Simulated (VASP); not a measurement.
# CsH: single point with PBE

The system is CsH.

```
Cs H
1.0
     5.33937    0.00000    0.00000
    -2.66968    4.62403    0.00000
     0.00000    0.00000    6.35158
Cs H
2 2
Direct
  0.33333 0.66667 0.25000
  0.66667 0.33333 0.75000
  0.66667 0.33333 0.25000
  0.33333 0.66667 0.75000
```

The cell was built by a generator and needn't be a form met in nature.

- Program: VASP 6.6.1
- Task: single point
- Functional: PBE
- Potentials or basis: VASP PAW PBE potentials, release 64 (Cs_sv, H)
- Cutoff: 520 eV
- k mesh: 6 × 6 × 4
- Occupations: fermi-dirac, width 0.02 eV
- Spin: no spin polarisation

```yaml
Pressure: 0.1 GPa
Band_gap_on_the_k_mesh: 2.96 eV, indirect (least direct gap 3.08 eV)
```

Stress tensor (GPa, compression positive):
```
0.05 0.00 0.00
0.00 0.05 0.00
0.00 0.00 0.18
```

Levels at points of the mesh, in eV from the valence-band top:
| k point | band 6 | band 7 | band 8 | band 9 | band 10 | band 11 | band 12 | band 13 | band 14 | band 15 |
| --- | --- | --- | --- | --- | --- | --- | --- | --- | --- | --- |
| (0.00, 0.00, 0.00) | -7.87 | -7.87 | -7.71 | -1.30 | -0.78 | 4.19 | 4.48 | 4.48 | 5.28 | 5.28 |
| (0.50, 0.00, 0.00) | -8.06 | -7.92 | -7.85 | -0.57 | -0.45 | 3.03 | 3.95 | 4.58 | 5.08 | 5.79 |
| (0.00, 0.00, 0.50) | -7.98 | -7.98 | -7.98 | -0.59 | -0.59 | 4.23 | 4.23 | 4.26 | 4.26 | 4.26 |
| (0.50, 0.00, 0.50) | -8.02 | -7.80 | -7.80 | -0.08 | -0.08 | 3.00 | 3.00 | 4.88 | 4.88 | 5.30 |

It took 27 s on 1 thread of Intel(R) Xeon(R) 6975P-C (Granite Rapids), on a shared host, peak memory 0.26 GiB.

Caveat: spin-orbit coupling is left out, which moves the levels of the heavy elements. As with any semilocal functional, this PBE gap is likely too small.
